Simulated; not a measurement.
# ZrB (Pmm2): band structure with r2SCAN

Aim: the band structure of ZrB with r2SCAN.

All numbers are computed with an electronic-structure code; they aren't measurements. Logs are shortened: lines on timing, memory, paths and dates and some standing lists are left out, and cuts for length are marked.

**1. The structure**

The structure is orthorhombic, space group Pmm2 (No. 25). The conventional cell has a = 3.306 Å, b = 3.355 Å, c = 2.943 Å, α = 90.00°, β = 90.00°, γ = 90.00°. Around Zr (site symmetry mm2) lie 8 B at 2.60 to 2.99 Å and 2 Zr at 2.94 Å. Around B (site symmetry mm2) lie 8 Zr at 2.60 to 2.99 Å and 2 B at 2.94 Å.

The cell was built by a generator and needn't be a form met in nature.

**2. Band structure, r2SCAN, spin-orbit coupling, no magnetisation**

File input.yaml:

```yaml
crystal:
  lattice:
    - [3.30628789, 0.0, 0.0]
    - [0.0, 3.35484189, 0.0]
    - [0.0, 0.0, 2.94334259]
  atoms:
    - { symbol: Zr, position: [0.0, 0.5, 0.14302014] }
    - { symbol: B, position: [0.5, 0.0, 0.76846692] }
hamiltonian:
  xc: r2scan
  pseudopotentials: { kind: paw_fr }
magnetization:
  noncollinear: true
  spin_orbit: true
kpoints:
  mp_grid: { grid: [6, 6, 7] }
  band_path:
    path:
      - [[0.0, 0.0, 0.0], [0.0, 0.0, 0.5], [0.5, 0.0, 0.5], [0.5, 0.0, 0.0], [0.0, 0.0, 0.0], [0.0, 0.5, 0.0], [0.0, 0.5, 0.5], [0.5, 0.5, 0.5], [0.5, 0.5, 0.0], [0.0, 0.5, 0.0]]
      - [[0.5, 0.0, 0.0], [0.5, 0.5, 0.0]]
      - [[0.0, 0.5, 0.5], [0.0, 0.0, 0.5]]
      - [[0.5, 0.0, 0.5], [0.5, 0.5, 0.5]]
    npoints: 14
scf:
  occupations: { method: fermi_dirac, width: 0.05 }
  n_extra_bands: 6
output:
  forces: true
  stress: true
  eigenvalues: true
  fatbands: true
```

Potentials or basis: built-in PAW.

Command:

```console
> dft run input.yaml --threads 2 --pin off --max-ram 5632MiB --backend cpu --events-out ev --progress --plain --runs-dir out
```

Log:

```text
Warning: RAYON_NUM_THREADS=2 ignored (pool sized by the plan → 2); use --threads N
scf.n_extra_bands = 6 over 15 filled bands (N_el = 15.0): the run solves 21 bands
Engine: dft, x86_64-unknown-linux-gnu
Pseudopotentials: kind: paw_fr
Pseudopotential: Zr, paw_fr, valence charge 12, recommended cutoff 500 eV (meta_gga), Zr.paw#standard-fr
Pseudopotential: B, paw_fr, valence charge 3, recommended cutoff 500 eV (meta_gga), B.paw#standard-fr
Functional definition: r2SCAN
  parameter k0 = 0.174
  parameter k1 = 0.065
  parameter a1 = 4.9479
  exchange = r2scan_x(k0 = k0, k1 = k1, a1 = a1)
  correlation = r2scan_c
non-collinear run that drives no moment, with spin-orbit: no starting moment large enough to seed its density (crystal.atoms[].spin), no starting occupations that ask for one, no magnetisation constraint and no magnetic field, so the semilocal B_xc is pinned to zero
Crystal: 2 atoms, lattice volume = 32.648 Å³
Basis set: ecut = 500 eV, 815 PW (Γ), exchange–correlation on 100×100×96 points (64 copies of the dense FFT grid, shifted against one another)
Bands: 21, of which v1, the nominal top of the filled ones, is band 15 counted from 1 (14 counted from 0)
Symmetry: 4 space group operations + 4 with time reversal
Magnetic group: BNS 25.58 (UNI 156), of the structure as read, at distance tolerance 3.2e-5 Å
k-points: 64 of 252 (time reversal used)
Projection manifold: j_resolved (fully-relativistic pseudo-atomic orbitals)
Non-local potential: Zr, projectors of the file, l = 0: 3, l = 1: 4, l = 2: 4, l = 3: 4
Non-local potential: B, projectors of the file, l = 0: 2, l = 1: 4, l = 2: 2
PAW form: soft (Blöchl's): semilocal exchange-correlation on the pseudo side does not see the compensation charge
PAW frozen core: Zr, regenerated for the run's functional (the file was generated under x = pbe(κ = 0.804, μ = 0.2195149727645171), c = pbe(β = 0.06672455060314922))
PAW frozen core: B, regenerated for the run's functional (the file was generated under x = pbe(κ = 0.804, μ = 0.2195149727645171), c = pbe(β = 0.06672455060314922))
PAW one-centre angular grid: Zr, 590 points (default); XC on 224 Gauss nodes
PAW one-centre angular grid: B, 302 points (default); XC on 160 Gauss nodes
Initial density: superposition of atomic densities (chi_scale 0.1, normalization cell, long waves kept (reshape's long-wave potential 0.00 eV rms))
Initial wavefunctions: pseudopotential atomic-orbital guess
Functional: x = r2scan, c = r2scan; τ floored in thin density (d = 2e-4 eV/Å³)
SCF iter   1: F=—  HF=-4346.173625 eV  |F-HF|=—  |Δ(HF+E_count)|=         —  Δρ=4.16e-2  dr2=9.09e-1  dr2_τ=1.84e-2  dr2_m=0.00e0 (ungated)  ethr=3.10e-3  |M|=0.00e0 ∫|m|=0.00e0 μB  |m|>n=0.0e0 m-floor=0.0e0 τ_xc=0.0e0  β_m=0.30  ⟨swp⟩=5.5  Hψ=6667  notcnv=0
preconditioner: auto → none  [metal: Δε(μ)=0.010 eV  Ē_g=5.951 eV  σ=0.050 eV  W_gap=0.05  n_scr=6 (ndim 8)  ℏωp=17.2 eV  f_vac=0.000  D(μ)=2.10/eV (n_scr^D=18)  sad-step TF]
SCF iter   2: F=—  HF=-4346.138001 eV  |F-HF|=—  |Δ(HF+E_count)|=   3.56e-2  Δρ=3.01e-2  dr2=4.18e-1  dr2_τ=1.46e-3  dr2_m=0.00e0 (ungated)  ethr=3.10e-3  |M|=0.00e0 ∫|m|=0.00e0 μB  |m|>n=0.0e0 m-floor=0.0e0 τ_xc=0.0e0  β_m=0.61  ⟨swp⟩=2.0  Hψ=2159  notcnv=0  defer=38
SCF iter   3: F=—  HF=-4346.089996 eV  |F-HF|=—  |Δ(HF+E_count)|=   4.80e-2  Δρ=5.13e-3  dr2=8.70e-3  dr2_τ=2.10e-4  dr2_m=0.00e0 (ungated)  ethr=2.79e-3  |M|=0.00e0 ∫|m|=0.00e0 μB  |m|>n=0.0e0 m-floor=0.0e0 τ_xc=0.0e0  β_m=0.64  ⟨swp⟩=2.8  Hψ=2475  notcnv=0  defer=38
SCF iter   4: F=—  HF=-4346.093486 eV  |F-HF|=—  |Δ(HF+E_count)|=   3.49e-3  Δρ=1.91e-3  dr2=1.19e-3  dr2_τ=2.16e-5  dr2_m=0.00e0 (ungated)  ethr=5.80e-5  |M|=0.00e0 ∫|m|=0.00e0 μB  |m|>n=0.0e0 m-floor=0.0e0 τ_xc=0.0e0  β_m=0.71  ⟨swp⟩=2.4  Hψ=2488  notcnv=0  defer=38
SCF iter   5: F=—  HF=-4346.093776 eV  |F-HF|=—  |Δ(HF+E_count)|=   2.90e-4  Δρ=3.50e-4  dr2=5.37e-5  dr2_τ=5.62e-7  dr2_m=0.00e0 (ungated)  ethr=7.91e-6  |M|=0.00e0 ∫|m|=0.00e0 μB  |m|>n=0.0e0 m-floor=0.0e0 τ_xc=0.0e0  β_m=0.70  ⟨swp⟩=2.1  Hψ=1798  notcnv=0  defer=38
SCF iter   6: F=—  HF=-4346.093789 eV  |F-HF|=—  |Δ(HF+E_count)|=   1.25e-5  Δρ=8.82e-5  dr2=1.81e-6  dr2_τ=1.57e-8  dr2_m=0.00e0 (ungated)  ethr=3.58e-7  |M|=0.00e0 ∫|m|=0.00e0 μB  |m|>n=0.0e0 m-floor=0.0e0 τ_xc=0.0e0  β_m=0.81  ⟨swp⟩=2.5  Hψ=2173  notcnv=0  defer=38
SCF iter   7: F=-4346.093791 eV  HF=-4346.093791 eV  |F-HF|=2.11e-8  |Δ(HF+E_count)|=   1.78e-6  Δρ=1.28e-5  dr2=3.46e-8  dr2_τ=1.25e-9  dr2_m=0.00e0 (ungated)  ethr=6.67e-10  |M|=0.00e0 ∫|m|=0.00e0 μB  |m|>n=0.0e0 m-floor=0.0e0 τ_xc=0.0e0  ⟨swp⟩=6.4  Hψ=6401  notcnv=0
SCF 1 converged in 7 iterations: F = -4346.093791 eV  dr2 = 3.46e-8
NSCF: frozen V_eff on 172 k-points
SCF converged after 7 iterations
Magnetization: |M| = 0.0000 μB,  M = (+0.0000, +0.0000, +0.0000) μB
Absolute magnetization: 0.0000 μB (∫|m|)
  site 0: m = (+0.0000, +0.0000, +0.0000) μB, |m| = 0.0000 μB  (R = 1.07 Å)
  site 1: m = (+0.0000, +0.0000, +0.0000) μB, |m| = 0.0000 μB  (R = 1.07 Å)
Free energy (F): -4346.093791 eV
Harris-Foulkes:  -4346.093791 eV  (|F-HF|=2.11e-8)
Internal energy: -4346.079678 eV  (E = F + TS)
E sigma→0 (E₀):  -4346.086735 eV
Entropy (-TS):   -0.014112 eV (-7.056 meV/atom)
Fermi energy:    11.812602 eV
--- Per-component energies (eV) ---
  E_band       = -113.733631
  E_kinetic    = 371.080824
  E_local      = -694.495951  (includes V_loc(G=0)·N_el)
  E_nonlocal   = 91.479447
  E_hartree    = 217.557134
  E_xc         = -183.935157
  E_vxc        = -247.674307  (∫ρ·V_xc dr)
  E_paw        = -3045.518460  (= ΣΔE_a)
  E_vpaw       = -83.362029  (= ΣTr[D̂ρ^β])
  E_aug_tail   = 0.000009  (compensation charges beyond the density's cutoff)
  E_vtau       = 14.122484  (kinetic-family band-sum trace: ∫τ·v_τ [+ j·A + Jᵃ·Aᵃ] dr)
  E_ewald      = -1102.064129
  E_core_change = -0.183397  (= ΣΔE_core)
  E_smearing   = -0.014112  (= −TS)
  E_closure    = 0.000000  (closes the sum)
  Σ components = -4346.093791   (vs F -4346.093791, Δ=0.00e0)
--- Forces (eV/Å), atoms counted from 1 ---
  atom   1  Zr     0.00000000    -0.00000000     0.17891006
  atom   2  B      0.00000000    -0.00000000    -0.17890632
  max |Σ_I F_I| component: 3.74e-6 eV/Å
--- Stress (GPa, compression-positive) ---
      -15.934843       0.000000      -0.000000
        0.000000     -15.609328       0.000000
       -0.000000       0.000000     -17.475786
  P = ⅓ Tr σ = -16.3400 GPa (-163.400 kbar)
--- Band table (eV; the first three rows and the last of 64) ---
  k-point 0: bands = ["-38.6883", "-38.6883", "-16.9490", "-16.9490", "-15.3059", "-15.3059", "-14.9819", "-14.9819", "2.3957", "2.3957", "10.0051", "10.0051", "10.5463", "10.5463", "13.3914", "13.3914", "13.6268", "13.6268", "15.2458", "15.2458", "16.7370"]
  k-point 1: bands = ["-38.6634", "-38.6634", "-16.9870", "-16.9870", "-15.2821", "-15.2821", "-15.1509", "-15.1509", "2.7775", "2.7775", "10.3235", "10.3235", "10.7574", "10.7574", "12.9363", "12.9363", "13.1722", "13.1722", "15.3508", "15.3508", "15.7358"]
  k-point 2: bands = ["-38.6069", "-38.6069", "-17.1143", "-17.1143", "-15.4638", "-15.4638", "-15.2274", "-15.2274", "3.8203", "3.8203", "9.7900", "9.7900", "11.2983", "11.2983", "12.0303", "12.0303", "12.2641", "12.2641", "15.5994", "15.5994", "15.9308"]
  k-point 63: bands = ["-38.4997", "-38.4997", "-17.3519", "-17.3519", "-15.7325", "-15.7325", "-15.5157", "-15.5157", "6.8811", "6.8811", "8.2009", "8.2009", "8.2423", "8.2423", "9.8495", "9.8495", "16.9225", "16.9225", "17.1706", "17.1706", "17.2616"]
```

Wall time 46 s (2 threads of Intel Xeon at 2.50GHz (Skylake/Cascade Lake), shared host); peak memory 0.56 GiB.

What came out:

```yaml
Free_energy: -4346.0938 eV
Pressure: -16.3 GPa
Largest_force: 0.179 eV/Å
Band_gap_on_the_k_mesh: none (metal or under the smearing width)
```

Forces on the atoms (eV/Å):
```
Zr   0.000  0.000  0.179
B    0.000  0.000 -0.179
```

Levels at the corners of the path, in eV from the Fermi level:
```tsv
point	band 12	band 13	band 14	band 15	band 16	band 17	band 18	band 19	band 20	band 21
Γ	-1.81	-1.27	-1.27	1.58	1.58	1.81	1.81	3.43	3.43	4.92
X	-4.33	-0.51	-0.51	-0.28	-0.28	0.11	0.11	4.03	4.03	6.68
S	-1.96	-1.67	-1.67	0.68	0.68	0.92	0.92	1.49	1.49	4.42
Y	-4.82	-1.11	-1.11	-0.89	-0.89	2.10	2.10	4.85	4.85	4.95
Γ	-1.81	-1.27	-1.27	1.58	1.58	1.81	1.81	3.43	3.43	4.92
Z	-4.85	-0.95	-0.95	-0.88	-0.88	2.10	2.10	4.56	4.56	5.01
U	-2.02	-1.69	-1.69	0.58	0.58	1.12	1.12	1.61	1.61	4.57
R	-3.69	-3.65	-3.65	-2.44	-2.44	5.29	5.29	5.46	5.46	5.54
T	-1.93	-1.76	-1.76	-1.16	-1.16	3.50	3.50	3.60	3.60	4.36
Z	-4.85	-0.95	-0.95	-0.88	-0.88	2.10	2.10	4.56	4.56	5.01
Y	-4.82	-1.11	-1.11	-0.89	-0.89	2.10	2.10	4.85	4.85	4.95
T	-1.93	-1.76	-1.76	-1.16	-1.16	3.50	3.50	3.60	3.60	4.36
U	-2.02	-1.69	-1.69	0.58	0.58	1.12	1.12	1.61	1.61	4.57
X	-4.33	-0.51	-0.51	-0.28	-0.28	0.11	0.11	4.03	4.03	6.68
S	-1.96	-1.67	-1.67	0.68	0.68	0.92	0.92	1.49	1.49	4.42
R	-3.69	-3.65	-3.65	-2.44	-2.44	5.29	5.29	5.46	5.46	5.54
```

Caveat: so large a pressure means that the cell lies far from this level's equilibrium, or that cutoff or potentials fall short; the PAW data sets come from PBE, with cores solved anew for the run's functional, which leaves a small shift of forces and pressure.
